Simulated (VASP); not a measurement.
# W4C3 in VASP: work function with PBE

Aim: the work function of W4C3 with PBE.

Everything below comes from runs of VASP 6.6.1. Logs are shortened: lines on timing, memory, paths and dates and some standing lists are left out, and cuts for length are marked.

## 1. Starting point

The cell holds a slab with vacuum, 7 atoms: a = 2.923 Å, b = 2.923 Å, c = 30.149 Å, α = 90.00°, β = 90.00°, γ = 120.00°.

The cell was built by a generator and needn't be a form met in nature.

## 2. Work function, PBE

File INCAR:

```
SYSTEM = W4C3
PREC = Accurate ; ENCUT = 520
EDIFF = 1E-6 ; ISMEAR = 1
SIGMA = 0.1 ; LREAL = .False.
LASPH = .True. ; NELM = 100
ALGO = Normal ; ISIF = 2
LWAVE = .False. ; LCHARG = .True.
LDIPOL = .True. ; IDIPOL = 3
DIPOL = 0.5 0.5 0.500 ; GGA = PE
LELF = .True. ; LVHAR = .True.
LVACPOTAV = .True.
```

File KPOINTS:

```
regular mesh
0
Gamma
  13 13 1
  0 0 0
```

File POSCAR:

```
W4C3                                    
1.0
    1.4613884900      2.5311991400      0.0000000000
   -2.9227769700      0.0000000000      0.0000000000
    0.0000000000      0.0000000000     30.1490871400
  W               C             
     4     3
Selective dynamics
Direct
     0.0000000000000000    0.0000000000000000    0.3580938500000030   F   F   F
     0.0000000000000000    0.0000000000000000    0.4510690558049807   T   T   T
     0.0000000000000000    0.0000000000000000    0.5457508425366763   T   T   T
     0.0000000000000000    0.0000000000000000    0.6386890995218417   T   T   T
     0.6666669999999968    0.3333330000000032    0.4032002971074471   T   T   T
     0.6666669999999968    0.3333330000000032    0.4984282393983974   T   T   T
     0.6666669999999968    0.3333330000000032    0.5936443125692398   T   T   T
```

Potentials or basis: VASP PAW PBE potentials, release 64 (W_sv, C).

Started as:

```
cat potpaw_PBE.64/W_sv/POTCAR potpaw_PBE.64/C/POTCAR > POTCAR
mpirun -np 1 vasp_std > vasp.out
```

OUTCAR:

```text
SYSTEM = W4C3
   PREC = Accurate
   ENCUT = 520
   EDIFF = 1E-6
   ISMEAR = 1
   LREAL = .False.
   LASPH = .True.
   NELM = 100
   ISIF = 2
   GGA = PE

 ion  position               nearest neighbor table
   1  0.000  0.000  0.358-   5 2.17   5 2.17   5 2.17   2 2.80
   2  0.000  0.000  0.451-   6 2.21   6 2.21   6 2.21   5 2.22   5 2.22   5 2.22   1 2.80   3 2.85

   3  0.000  0.000  0.546-   6 2.21   6 2.21   6 2.21   7 2.22   7 2.22   7 2.22   4 2.80   2 2.85

   4  0.000  0.000  0.639-   7 2.17   7 2.17   7 2.17   3 2.80
   5  0.667  0.333  0.403-   1 2.17   1 2.17   1 2.17   2 2.22   2 2.22   2 2.22
   6  0.667  0.333  0.498-   3 2.21   3 2.21   3 2.21   2 2.21   2 2.21   2 2.21
   7  0.667  0.333  0.594-   4 2.17   4 2.17   4 2.17   3 2.22   3 2.22   3 2.22

  LATTYP: Found a hexagonal cell.
 ALAT       =     2.9227770023
 C/A-ratio  =    10.3152197778

  Lattice vectors:

 A1 = (   1.4613884900,   2.5311991400,   0.0000000000)
 A2 = (  -2.9227769700,   0.0000000000,   0.0000000000)
 A3 = (   0.0000000000,   0.0000000000,  30.1490871400)

Analysis of symmetry for initial positions (statically):
=====================================================================
 Subroutine PRICEL returns:
 Original cell was already a primitive cell.

 Routine SETGRP: Setting up the symmetry group for a
 hexagonal supercell.

 Subroutine GETGRP returns: Found  6 space group operations
 (whereof  6 operations were pure point group operations)
 out of a pool of 24 trial point group operations.

The static configuration has the point symmetry C_3v.

Analysis of symmetry for dynamics (positions and initial velocities):
=====================================================================
 Subroutine PRICEL returns:
 Original cell was already a primitive cell.

 Routine SETGRP: Setting up the symmetry group for a
 hexagonal supercell.

 Subroutine GETGRP returns: Found  6 space group operations
 (whereof  6 operations were pure point group operations)
 out of a pool of 24 trial point group operations.

The dynamic configuration has the point symmetry C_3v.

Analysis of constrained symmetry for selective dynamics:
=====================================================================
 Subroutine PRICEL returns:
 Original cell was already a primitive cell.

 Routine SETGRP: Setting up the symmetry group for a
 hexagonal supercell.

 Subroutine GETGRP returns: Found  6 space group operations
 (whereof  6 operations were pure point group operations)
 out of a pool of 24 trial point group operations.

The constrained configuration has the point symmetry C_3v.

 Subroutine INISYM returns: Found  6 space group operations
 (whereof  6 operations are pure point group operations),
 and found     1 'primitive' translations

----------------------------------------------------------------------------------------

                                     Primitive cell

  volume of cell :     223.0469

  direct lattice vectors                    reciprocal lattice vectors
     1.461388490  2.531199140  0.000000000     0.000000000  0.395069666  0.000000000
    -2.922776970  0.000000000  0.000000000    -0.342140372  0.197534834  0.000000000
     0.000000000  0.000000000 30.149087140     0.000000000  0.000000000  0.033168500

  length of vectors
     2.922777002  2.922776970 30.149087140     0.395069666  0.395069671  0.033168500

  position of ions in fractional coordinates (direct lattice)
     0.000000000  0.000000000  0.358093850
     0.000000000  0.000000000  0.451069056
     0.000000000  0.000000000  0.545750843
     0.000000000  0.000000000  0.638689100
     0.666667000  0.333333000  0.403200297
     0.666667000  0.333333000  0.498428239
     0.666667000  0.333333000  0.593644313

  ion indices of the primitive-cell ions
   primitive index   ion index
                 1           1
                 2           2
                 3           3
                 4           4
                 5           5
                 6           6
                 7           7

----------------------------------------------------------------------------------------

 KPOINTS: regular mesh

Automatic generation of k-mesh.
 Grid dimensions read from file:
 generate k-points for:   13   13    1

 Generating k-lattice:

  Cartesian coordinates                     Fractional coordinates (reciprocal lattice)
     0.000000000  0.030389974  0.000000000     0.076923077  0.000000000  0.000000000
    -0.026318490  0.015194987  0.000000000     0.000000000  0.076923077  0.000000000
     0.000000000  0.000000000  0.033168500     0.000000000  0.000000000  1.000000000

  Length of vectors
     0.030389974  0.030389975  0.033168500

  Shift w.r.t. Gamma in fractional coordinates (k-lattice)
     0.000000000  0.000000000  0.000000000

 Subroutine IBZKPT returns following result:
 ===========================================

 Found     21 irreducible k-points:

 Following reciprocal coordinates:
            Coordinates               Weight
  0.000000  0.000000  0.000000      1.000000
  0.076923  0.000000  0.000000      6.000000
  0.153846  0.000000  0.000000      6.000000
  0.230769  0.000000  0.000000      6.000000
  0.307692  0.000000  0.000000      6.000000
  0.384615  0.000000  0.000000      6.000000
[... 13 lines left out ...]
  0.384615  0.230769  0.000000      6.000000
  0.307692  0.307692  0.000000      6.000000
   k-points           NKPTS =     21   k-points in BZ     NKDIM =     21   number of bands    NBANDS=     40
   number of dos      NEDOS =    301   number of ions     NIONS =      7
   total plane-waves  NPLWV = 129024
   dimension x,y,z NGX =    24 NGY =   24 NGZ =  224
   dimension x,y,z NGXF=    48 NGYF=   48 NGZF=  448
   ions per type =               4   3
   NGX,Y,Z   is equivalent  to a cutoff of  13.65, 13.65, 12.35 a.u.
   NGXF,Y,Z  is equivalent  to a cutoff of  27.30, 27.30, 24.70 a.u.
 SYSTEM =  W4C3
   PREC   = accura    normal or accurate (medium, high low for compatibility)
   ISTART =      0    job   : 0-new  1-cont  2-samecut
   ICHARG =      2    charge: 1-file 2-atom 10-const
   ISPIN  =      1    spin polarized calculation?
   LNONCOLLINEAR =      F non collinear calculations
   LSORBIT =      F    spin-orbit coupling
   LASPH  =      T    aspherical Exc in radial PAW
   ENCUT  =  520.0 eV  38.22 Ry    6.18 a.u.   5.43  5.43 56.06*2*pi/ulx,y,z
   NELM   =    100;   NELMIN=  2; NELMDL= -5     # of ELM steps
   EDIFF  = 0.1E-05   stopping-criterion for ELM
   LREAL  =      F    real-space projection
   EDIFFG = 0.1E-04   stopping-criterion for IOM
   NSW    =      0    number of steps for IOM
   IBRION =     -1    ionic relax: 0-MD 1-quasi-New 2-CG
   NFREE  =      0    steps in history (QN), initial steepest desc. (CG)
   ISIF   =      2    stress and relaxation
   ISYM   =      2    0-nonsym 1-usesym 2-fastsym
   POTIM  = 0.5000    time-step for ionic-motion
   TEBEG  =    0.0;   TEEND  =   0.0 temperature during run
   PSTRESS=    0.0 pullay stress
   NELECT =      68.0000    total number of electrons
   NUPDOWN=      -1.0000    fix difference up-down
   EMIN   =  10.00;   EMAX   =-10.00  energy-range for DOS
   EFERMI =   0.00;   METHOD = LEGACY
   ISMEAR =     1;   SIGMA  =   0.10  broadening in eV -4-tet -1-fermi 0-gaus
   EFERMI_NEDOS =   21; number of points for ismear=-14 and -15
   IALGO  =     38    algorithm
   IMIX   =      4    mixing-type and parameters
     AMIX     =   0.40;   BMIX     =  1.00
     AMIX_MAG =   1.60;   BMIX_MAG =  1.00
  volume/ion in A,a.u.               =      31.86       215.03
  Fermi-wavevector in a.u.,A,eV,Ry     =   1.101824  2.082146 16.517706  1.214017
  Thomas-Fermi vector in A             =   2.238258
   LORBIT       =      0    0 simple, 1 ext, 2 COOP (PROOUT), +10 PAW based schemes
   GGA     = PE    functional components
   LHFCALC =     F    Hartree Fock is set to
   AEXX    =    0.0000 exact exchange contribution
   IVDW    =     0    specifies the selected vdW correction
   LEPSILON=     F    determine dielectric tensor
   LRPA    =     F    only Hartree local field effects (RPA)
 non-spin polarized calculation
 Methfessel and Paxton  Order N= 1 SIGMA  =   0.10
  energy-cutoff  :      520.00
  volume of cell :      223.05
 maximum number of plane-waves:      6137
 NGX is ok and might be reduce to    24
   NGX = 11   NGY = 11   NGZ =113

 dipolmoment           0.000000      0.000000     -0.000041 electrons x Angstroem

 number of electron      68.0000005 magnetization

 dipolmoment           0.000000      0.000000      0.000066 electrons x Angstroem

 Free energy of the ion-electron system (eV)
  ---------------------------------------------------
  ext. energy  EPLUGINS =         0.00000000
  ---------------------------------------------------
  free energy    TOTEN  =       -77.22947006 eV

  energy without entropy =      -77.23036536  energy(sigma->0) =      -77.22976849

 E-fermi :   0.8993     XC(G=0):  -5.6004

 val. band max:        0.8570346046   @ k =   0.1538   0.0000   0.0000
 cond. band min:       0.9637289262   @ k =   0.0769   0.0769   0.0000
 fundamental gap:      0.1066943215
 Fermi energy:         0.8993345270

 k-point     1 :       0.0000    0.0000    0.0000
  band No.  band energies     occupation
      1     -73.5132      2.00000
      2     -73.4944      2.00000
      3     -73.2862      2.00000
      4     -73.2827      2.00000
      5     -38.1610      2.00000
      6     -37.9310      2.00000
[... 32 lines left out ...]
     39       2.4091     -0.00000
     40       2.6309     -0.00000

 k-point     2 :       0.0769    0.0000    0.0000
  band No.  band energies     occupation
      1     -73.5101      2.00000
      2     -73.4914      2.00000
      3     -73.2833      2.00000
      4     -73.2798      2.00000
      5     -38.1525      2.00000
      6     -37.9237      2.00000
[... 806 lines left out ...]
     39       3.6656      0.00000
     40       4.5312      0.00000

 k-point    21 :       0.3077    0.3077    0.0000
  band No.  band energies     occupation
      1     -73.4536      2.00000
      2     -73.4354      2.00000
      3     -73.2292      2.00000
      4     -73.2257      2.00000
      5     -37.9920      2.00000
      6     -37.9639      2.00000
[... 32 lines left out ...]
     39       3.6070      0.00000
     40       4.4146      0.00000

------------------------ aborting loop because EDIFF is reached ----------------------------------------

  FORCE on cell =-STRESS in cart. coord.  units (eV):
  Direction    XX          YY          ZZ          XY          YZ          ZX
  --------------------------------------------------------------------------------------
  -------------------------------------------------------------------------------------
  Total       -5.2176835     -5.2176836     -0.0784976     -0.0000000     -0.0000000      0.0000000
  in kB      -37.4793590    -37.4793600     -0.5638595     -0.0000001     -0.0000000      0.0000000
  external PRESSURE =     -25.1741928 kB  Pullay stress =       0.0000000 kB

 VOLUME and BASIS-vectors are now :
 -----------------------------------------------------------------------------
  energy-cutoff  :      520.00
  volume of cell :      223.05
      direct lattice vectors                 reciprocal lattice vectors
     1.461388490  2.531199140  0.000000000     0.000000000  0.395069666  0.000000000
    -2.922776970  0.000000000  0.000000000    -0.342140372  0.197534834  0.000000000
     0.000000000  0.000000000 30.149087140     0.000000000  0.000000000  0.033168500

 POSITION                                       TOTAL-FORCE (eV/Angst)
 -----------------------------------------------------------------------------------
      0.00000      0.00000     10.79620         0.000000     -0.000000      0.018016
      0.00000      0.00000     13.59932        -0.000000     -0.000000      0.011628
      0.00000      0.00000     16.45389        -0.000000     -0.000000     -0.010174
      0.00000      0.00000     19.25589        -0.000000     -0.000000      0.013641
      0.00000      1.68747     12.15612        -0.000000     -0.000000     -0.015558
      0.00000      1.68747     15.02716         0.000000      0.000000     -0.009952
      0.00000      1.68747     17.89783         0.000000      0.000000     -0.007601
 -----------------------------------------------------------------------------------
    total drift:                               -0.000985     -0.000569      0.000057

  FREE ENERGIE OF THE ION-ELECTRON SYSTEM (eV)
  ---------------------------------------------------
  free  energy   TOTEN  =       -77.2294700587 eV

  energy  without entropy=      -77.2303653631  energy(sigma->0) =      -77.22976849

 vacuum level on the upper side and lower side of the slab         5.790         5.789
```

Run time: 2.9 min. Hardware: 1 thread of Intel Xeon 6975P-C (Granite Rapids), shared host; peak memory 0.44 GiB.

What came out:

- Free energy: -77.2295 eV
- Largest force: 0.018 eV/Å
- Band gap on the k mesh: none (metal or under the smearing width)
- Work function of the upper face: 4.89 eV
- Work function of the lower face: 4.89 eV

Forces on the atoms (eV/Å):
```
W    0.000  0.000  0.018
W    0.000  0.000  0.012
W    0.000  0.000 -0.010
W    0.000  0.000  0.014
C    0.000  0.000 -0.016
C    0.000  0.000 -0.010
C    0.000  0.000 -0.008
```
